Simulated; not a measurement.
**Settings compared: SnAs**

Launch command:

```bash
dft run input.yaml --threads 1 --pin off --max-ram 2560MiB --backend cpu --events-out ev --progress --plain --runs-dir out
```

The input file (plane waves):

```yaml
crystal:
  lattice:
    - [-0.08896915, 2.9462678, 3.08827386]
    - [2.95858795, 0.03926833, 2.96003638]
    - [3.02819345, 2.88763583, -0.03033718]
  atoms:
    - { symbol: Sn, position: [0.986042, 0.980009, 0.993065] }
    - { symbol: As, position: [0.244858, 0.223932, 0.24024] }
kpoints:
  mp_grid: { grid: [5, 5, 5], shift: [0.0, 0.0, 0.5] }
magnetization:
  spin_polarized: false
scf:
  occupations: { method: fermi_dirac }
hamiltonian:
  pseudopotentials: { kind: paw }
  xc: r2scan
basis:
  ecutwfc: 500
output:
  forces: true
  stress: true
  eigenvalues: true
  write_density: true
  write_potential: true
  elf: true
  volumetric_format: npy
```

Origin of the cell: a known structure type with other elements, at an estimated volume, so it need not be a known compound.

The smearing width isn't typed, so it takes its default of 0.1 eV.

Output of this run (shortened):

```
Pseudopotentials: kind: paw
Pseudopotential: Sn, paw, valence charge 14, recommended cutoff 500 eV (meta_gga), Sn.paw
Pseudopotential: As, paw, valence charge 15, recommended cutoff 500 eV (meta_gga), As.paw
Functional definition: r2SCAN
  exchange = r2scan_x(k0 = k0, k1 = k1, a1 = a1)
  correlation = r2scan_c
Crystal: 2 atoms, lattice volume = 53.451 Å³
Basis set: ecut = 500 eV, 1357 PW (Γ), exchange–correlation on 128×128×128 points (64 copies of the dense FFT grid, shifted against one another)
Bands: 19, of which v1, the nominal top of the filled ones, is band 15 counted from 1 (14 counted from 0)
Symmetry: 1 space group operations
Space group: P1 (ITA 1), of the structure as read, at distance tolerance 3.8e-5 Å
[… 7 lines left out …]
Initial density: superposition of atomic densities (neutral atoms: chi_scale 0, normalization atom), corrected by the library's trained network
Functional: x = r2scan, c = r2scan; τ floored in thin density (d = 2e-4 eV/Å³)
SCF iter   1: F=—  HF=-10902.609745 eV  Δρ=5.57e-3  dr2=1.16e-2  dr2_τ=4.38e-3
SCF iter   2: F=—  HF=-10902.623401 eV  Δρ=2.29e-3  dr2=3.33e-3  dr2_τ=6.67e-5
SCF iter   3: F=—  HF=-10902.620786 eV  Δρ=9.24e-4  dr2=6.86e-4  dr2_τ=6.68e-6
SCF iter   4: F=—  HF=-10902.620678 eV  Δρ=4.36e-4  dr2=8.22e-5  dr2_τ=1.01e-6
SCF iter   5: F=—  HF=-10902.620669 eV  Δρ=1.11e-4  dr2=1.11e-5  dr2_τ=2.36e-7
SCF iter   6: F=—  HF=-10902.620667 eV  Δρ=3.11e-5  dr2=8.58e-7  dr2_τ=1.66e-8
SCF iter   7: F=—  HF=-10902.620667 eV  Δρ=1.43e-5  dr2=1.41e-7  dr2_τ=4.87e-9
SCF iter   8: F=-10902.620667 eV  HF=-10902.620667 eV  Δρ=4.07e-6  dr2=9.16e-9  dr2_τ=2.09e-10
SCF 1 converged in 8 iterations: F = -10902.620667 eV  dr2 = 9.16e-9
SCF converged after 8 iterations
Free energy (F): -10902.620667 eV
Harris-Foulkes:  -10902.620667 eV  (|F-HF|=1.11e-8)
Internal energy: -10902.570394 eV  (E = F + TS)
E sigma→0 (E₀):  -10902.595531 eV
Entropy (-TS):   -0.050273 eV (-25.137 meV/atom)
Fermi energy:    10.034801 eV
--- Per-component energies (eV) ---
  E_band       = -373.860805
  E_kinetic    = 292.917978
  E_local      = -2968.775194  (includes V_loc(G=0)·N_el)
  E_nonlocal   = -702.668279
  E_hartree    = 1664.065708
  E_xc         = -450.119827
  E_vxc        = -190.687223  (∫ρ·V_xc dr)
  E_paw        = -6007.174499  (= ΣΔE_a)
  E_vpaw       = -143.935169  (= ΣTr[D̂ρ^β])
  E_aug_tail   = -0.000006  (compensation charges beyond the density's cutoff)
  E_vtau       = 11.154948  (kinetic-family band-sum trace: ∫τ·v_τ [+ j·A + Jᵃ·Aᵃ] dr)
  E_ewald      = -2730.094187
  E_core_change = -0.722088  (= ΣΔE_core)
  E_smearing   = -0.050273  (= −TS)
  Σ components = -10902.620667   (vs F -10902.620667, Δ=0.00e0)
--- Forces (eV/Å), atoms counted from 1 ---
  atom   1  Sn     0.356209    -0.774108    -0.064839
  atom   2  As    -0.356214     0.774110     0.064843
  max |Σ_I F_I| component: 4.82e-6 eV/Å
--- Stress (GPa, compression-positive) ---
       12.338769      -0.842728      -0.195592
       -0.842728       8.235325       0.644252
       -0.195592       0.644252      12.636213
  P = ⅓ Tr σ = 11.0701 GPa (110.701 kbar)
```

The same input was run again with these changes:

1. `hamiltonian.xc` r2scan → rpbe; `basis.ecutwfc` 500 → "550 eV"
2. `scf.lower_state_search` default → "off"
3. `basis.ecutwfc` 500 → "400 eV"
4. `magnetization` { spin_polarized: false } → { spin_polarized: true, spin_orbit: true }; `hamiltonian.pseudopotentials` { kind: paw } → { kind: nc }; `scf.max_iter` default → 100; typed moments: none

```tsv
run	end	SCF iterations	P (GPa)	max force component (eV/Å)	moment (μB)	ΔE(σ→0) (meV/atom)
base	converged	8	11.07	0.774	–	0
1	converged	7	14.33	0.777	–	–
2	converged	8	11.07	0.774	–	0.00
3	converged	8	11.08	0.774	–	1.97
4	input refused	0	–	–	–	–
```

Energies are compared only where functional, datasets, charge and starting cell are the same.

Caveats of the base run: no moments, though an odd count or open d shells may carry them; the k mesh is coarse if the cell is a metal.

Run 1: forces of this functional can be a tenth off on datasets made under PBE.
Run 3: the cutoff lies below the datasets' advice.

The base run took 10 s of wall time on 1 CPU thread(s) of a shared host, from the program's own first density.
